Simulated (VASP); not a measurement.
Crystal: MgSe.

```xyz
4
Lattice="4.1867 0.0000 0.0000 0.0000 5.9209 0.0000 0.0000 0.0000 4.2057" Properties=species:S:1:pos:R:3 pbc="T T T"
Mg    0.0000    0.0021    0.0000
Mg    2.0934    2.9625    2.1029
Se    0.0000    1.4782    2.1029
Se    2.0934    4.4386    0.0000
```

The cell comes from a database or a generator and needn't be the stable form of this composition.

Program: VASP 6.6.1. Alike in all runs: potentials or basis VASP PAW PBE potentials, release 64 (Mg, Se); cell as given; k mesh 7 × 5 × 7; cutoff (eV) 520; smearing gaussian 0.02 eV. Hardware: 1 thread of AMD EPYC 7R13 Processor (Zen 3), on a shared host.

Problem. Order these runs on this cell by their wall time, lowest first.
A. task electrostatic potential; level PBEsol; spin off; further INCAR settings ALGO = Fast; EDIFF = 1e-07
B. task band structure; level r2SCAN; spin off; further INCAR settings ALGO = Normal; EDIFF = 1e-07
C. task band structure; level PBEsol; spin non-collinear, zero start, SOC; further INCAR settings ALGO = Fast; EDIFF = 1e-07
D. task band structure; level PBEsol; spin off; further INCAR settings ALGO = Fast; EDIFF = 1e-07

Solution. A (70 s), D (180 s), B (550 s), C (1100 s).
